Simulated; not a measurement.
Input

```yaml
crystal:
  lattice:
    - [2.4665665061, 0.0, 0.0]
    - [-1.2332832531, 2.1361092544, 0.0]
    - [0.0, 0.0, 8.5267424969]
  atoms:
    - { symbol: C, position: [1.0, 1.0, 0.25] }
    - { symbol: C, position: [0.0, 0.0, 0.75] }
    - { symbol: C, position: [0.3333333333, 0.6666666667, 0.25] }
    - { symbol: C, position: [0.6666666667, 0.3333333333, 0.75] }
hamiltonian:
  xc: pbe
  pseudopotentials:
    kind: paw
    paw:
      C: "pseudopotentials/C.paw"
basis:
  ecutwfc: 420
  fft_grid_basis: typed
kpoints:
  mp_grid: { grid: [15, 15, 4], shift: [0, 0, 0] }
magnetization:
  spin_polarized: false
scf:
  occupations: { method: gaussian, width: 0.03 }
  lower_state_search: "off"
output:
  stress: true
  write_density: true
  write_potential: true
  elf: true
  volumetric_format: npy
```

Terminal output

```
Engine: dft, x86_64-unknown-linux-gnu
Pseudopotentials: kind: paw
Pseudopotential: C, paw, valence charge 4, recommended cutoff 420 eV (normal) 
Functional definition: PBE
  parameter kappa = 0.804
  parameter beta = 0.06672455060314922
  exchange = pbe_x(kappa = kappa, mu = beta*pi^2/3)
  correlation = pbe_c(beta = beta)
Crystal: 4 atoms, lattice volume = 44.926 Å³
Basis set: ecut = 420 eV, 839 PW (Γ)
Bands: 12, of which v1, the nominal top of the filled ones, is band 8 counted from 1 (7 counted from 0)
Symmetry: 24 space group operations
Space group: P63/mmc (ITA 194), of the structure as read, at distance tolerance 3.6e-5 Å
k-points: 81 of 900
Non-local potential: C, projectors of the file, l = 0: 2, l = 1: 2, l = 2: 1
PAW form: soft (Blöchl's): semilocal exchange-correlation on the pseudo side does not see the compensation charge
PAW one-centre angular grid: C, 110 points (default); XC on 64 Gauss nodes
Initial density: superposition of atomic densities (neutral atoms: chi_scale 0, normalization atom), corrected by the library's trained network
Initial wavefunctions: pseudopotential atomic-orbital guess
Functional: x = pbe(κ = 0.804, μ = 0.2195149727645171), c = pbe(β = 0.06672455060314922)
SCF iter   1: F=—  HF=-1003.771412 eV  |F-HF|=—  |Δ(HF+E_count)|=         —  Δρ=4.03e-3  dr2=8.63e-3  ethr=1.77e-3  ⟨swp⟩=5.9  Hψ=5791  notcnv=0
SCF iter   2: F=—  HF=-1003.770115 eV  |F-HF|=—  |Δ(HF+E_count)|=   1.30e-3  Δρ=1.22e-3  dr2=3.83e-4  ethr=5.39e-5  ⟨swp⟩=2.6  Hψ=2539  notcnv=0
SCF iter   3: F=—  HF=-1003.770188 eV  |F-HF|=—  |Δ(HF+E_count)|=   7.27e-5  Δρ=3.46e-4  dr2=5.10e-5  ethr=2.39e-6  ⟨swp⟩=2.0  Hψ=1771  notcnv=0
SCF iter   4: F=—  HF=-1003.770184 eV  |F-HF|=—  |Δ(HF+E_count)|=   3.24e-6  Δρ=1.24e-4  dr2=6.08e-6  ethr=3.19e-7  ⟨swp⟩=2.0  Hψ=1573  notcnv=0
SCF iter   5: F=—  HF=-1003.770184 eV  |F-HF|=—  |Δ(HF+E_count)|=   7.14e-7  Δρ=2.37e-5  dr2=2.30e-7  ethr=3.80e-8  ⟨swp⟩=2.3  Hψ=1579  notcnv=0
SCF iter   6: F=-1003.770184 eV  HF=-1003.770184 eV  |F-HF|=1.82e-9  |Δ(HF+E_count)|=   5.25e-8  Δρ=3.05e-6  dr2=3.17e-9  ethr=6.25e-10  ⟨swp⟩=9.5  Hψ=6999  notcnv=0
SCF 1 converged in 6 iterations: F = -1003.770184 eV  dr2 = 3.17e-9
SCF converged after 6 iterations
Free energy (F): -1003.770184 eV
Harris-Foulkes:  -1003.770184 eV  (|F-HF|=1.82e-9)
Internal energy: -1003.769808 eV  (E = F + TS)
E sigma→0 (E₀):  -1003.769996 eV
Entropy (-TS):   -0.000376 eV (-0.094 meV/atom)
Fermi energy:    4.601897 eV
--- Per-component energies (eV) ---
  E_band       = -72.685295
  E_kinetic    = 363.200704
  E_local      = -904.806426  (includes V_loc(G=0)·N_el)
  E_nonlocal   = 109.134733
  E_hartree    = 312.226168
  E_xc         = -191.839833
  E_vxc        = -237.479400  (∫ρ·V_xc dr)
  E_paw        = -397.353065  (= ΣΔE_a)
  E_vpaw       = -27.186364  (= ΣTr[D̂ρ^β])
  E_aug_tail   = 0.000032  (compensation charges beyond the density's cutoff)
  E_ewald      = -294.332120
  E_smearing   = -0.000376  (= −TS)
  E_closure    = -0.000000  (closes the sum)
  Σ components = -1003.770184   (vs F -1003.770184, Δ=0.00e0)
--- Stress (GPa, compression-positive) ---
       -0.004013      -0.000000       0.000000
       -0.000000      -0.004013       0.000000
        0.000000       0.000000       0.015662
  P = ⅓ Tr σ = 0.0025 GPa (0.025 kbar)
--- Band table (eV; the first three rows and the last of 81) ---
  k-point 0: bands = ["-14.9304", "-14.8946", "-3.2477", "-2.7658", "1.5560", "1.5560", "1.5567", "1.5567", "7.6869", "10.9893", "12.9219", "12.9219"]
  k-point 1: bands = ["-14.9252", "-14.8999", "-3.1819", "-2.8417", "1.5561", "1.5561", "1.5565", "1.5565", "8.0228", "10.2057", "12.9227", "12.9227"]
  k-point 2: bands = ["-14.9126", "-14.9126", "-3.0169", "-3.0169", "1.5559", "1.5559", "1.5559", "1.5559", "8.9494", "8.9494", "12.9251", "12.9251"]
  k-point 80: bands = ["-7.9992", "-7.9992", "-7.9989", "-7.9989", "-5.9592", "-5.9592", "4.6014", "4.6014", "4.6026", "4.6026", "15.0149", "15.0149"]
```

Launched by

```sh
dft run input.yaml --threads 1 --pin off --max-ram 3584MiB --backend cpu --events-out ev --progress --plain --runs-dir out
```

On 1 thread of Intel(R) Xeon(R) Platinum 8259CL CPU @ 2.50GHz (Skylake/Cascade Lake) (shared host) this took about 3.3 s of wall time and 3.3 s of CPU time.
